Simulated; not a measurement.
Method: DFT PBE, scalar-relativistic, plane waves, PAW. All cells share a 420 eV cutoff and Γ-centred k meshes spaced about 0.3 Å⁻¹ or finer (0.25 for metals, 2π included). No spin polarisation.

These are static total energies at zero pressure.

Two relaxed structures of BaHfRe₃B:

1.

Space group P3m1 (No. 156). a = 5.025 Å, b = 5.025 Å, c = 7.673 Å, α = 90.00°, β = 90.00°, γ = 120.00°
```
atom  site  symmetry       x       y       z
  Ba    1a       3m. 0.0000  0.0000  0.3467
  Hf    1a       3m. 0.0000  0.0000  0.8454
  Re    3d       .m. 0.5006  0.4994  0.0291
   B    1c       3m. 0.6667  0.3333  0.8047
```

2.

Space group P4mm (No. 99). a = 4.249 Å, b = 4.249 Å, c = 6.449 Å, α = 90.00°, β = 90.00°, γ = 90.00°
```tsv
atom	site	symmetry	x	y	z
Ba	1a	4mm	0.0000	0.0000	0.5388
Hf	1b	4mm	0.5000	0.5000	0.2720
Re	2c	2mm.	0.0000	0.5000	0.9852
Re	1b	4mm	0.5000	0.5000	0.7621
B	1a	4mm	0.0000	0.0000	0.0671
```

Question: Which is lower in energy, and by how much?

Answer: Cell 2 is lower, by 0.35 eV/atom. Cell 1 has space group P3m1 (No. 156), 28.0 Å³/atom and no gap on its mesh; cell 2 has space group P4mm (No. 99), 19.4 Å³/atom and no gap. Counting Ba, Hf or Re atoms around B (for each partner element, those within 1.25 times its shortest distance or 1.15 times the sum of covalent radii, where it is the nearest in units of that sum or under 1.3; a plus sign parts groups by distance over the sum of covalent radii), cell 1 has B 3+3 and cell 2 has B 10. The denser one is the lower, and pressure would at first widen the difference. Even the lower one lies +0.30 eV/atom against the reference forms of the elements (uncorrected), so neither is stable at this level. In cell 1, Ba is surrounded by 6 Re at 3.50 Å and 2 Hf at 3.83–3.85 Å; Hf is surrounded by 6 Re at 2.88 Å, 3 B at 2.92 Å and 2 Ba at 3.83–3.85 Å; Re is surrounded by 1 B at 2.25 Å, 4 Re at 2.50–2.52 Å, 2 Hf at 2.88 Å and 2 Ba at 3.50 Å; around B lie 3 Re at 2.25 Å and 3 Hf at 2.92 Å. In cell 2, Ba is surrounded by 1 B at 3.04 Å, 4 Re at 3.33 Å, 1 B at 3.41 Å, 4 Hf at 3.46 Å, 4 Re at 3.58 Å, 4 Re at 4.15 Å and 4 Ba at 4.25 Å; around Hf lie 4 Re at 2.82 Å, 2 Re at 3.16–3.29 Å, 4 B at 3.28 Å and 4 Ba at 3.46 Å; around Re on a site of symmetry 2mm lie 2 B at 2.19 Å, 2 Re at 2.57 Å, 2 Hf at 2.82 Å, 4 Re at 3.00 Å and 2 Ba at 3.58 Å; around B lie 4 Re at 2.19 Å, 1 Ba at 3.04 Å, 4 Hf at 3.28 Å and 1 Ba at 3.41 Å; 1 more site not described. Both come from trial cells of a structure search.

These runs have no spin–orbit coupling, which can matter for Hf and Re. Trial moments fell under 0.15 μB along the way in P3m1 and P4mm; another start might hold them. With atoms moved at random, cell 2 came back. Cell 1 had no clear such test and can be a saddle point.

Wall-clock times, where recorded: PBE single point (2 runs, 6 atoms), 20 to 22 s each on one thread; PBE cell relaxation (2 runs, 6 atoms), 54 to 93 s each on one thread; PBE phonon run, 9 min on 3 threads. They ran on Intel Xeon 6975P-C (Granite Rapids). Launch command of the longest: `dft run input.yaml --threads 3 --pin off --max-ram 7680MiB --backend cpu --events-out ev --progress --plain --runs-dir out`. This isn't a like-for-like benchmark. The hosts were shared, so the times are rough. The program was a development build.
